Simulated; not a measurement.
Equation of state of arsenic, grey arsenic (A7)

Computed with an electronic-structure code, DFT, PBEsol, plane waves (420 eV) with PAW, scalar-relativistic. (PAW data from PBE, frozen cores regenerated.)

The cell is scaled uniformly from the relaxed one, with fractional coordinates and shape fixed. Energies are extrapolated to zero smearing, pressures are those at the given smearing. Because the bonds are stretched with the cell, B₀ of this curve lies above the true bulk modulus of such a structure. Magnetic state: spin not included.

```tsv
V (Å³/atom)	E − E₀ (meV/atom)	P (GPa)
18.348	95.2	13.53
19.182	39.3	8.06
20.017	9.2	3.63
20.851	0.0	0.04
21.685	7.7	-2.88
22.519	29.0	-5.25
23.353	61.6	-7.17
```

Fit a third-order Birch-Murnaghan equation.

V₀ = 20.86 Å³/atom, B₀ = 81 GPa, B₀′ = 4.2.

Time and hardware: 7 timed runs behind this (PBEsol equation of state; inputs of 2 atoms) took 6.5 to 9 s of wall time each (median 7.5 s), on 4 threads (processor not recorded). The program was a development build.
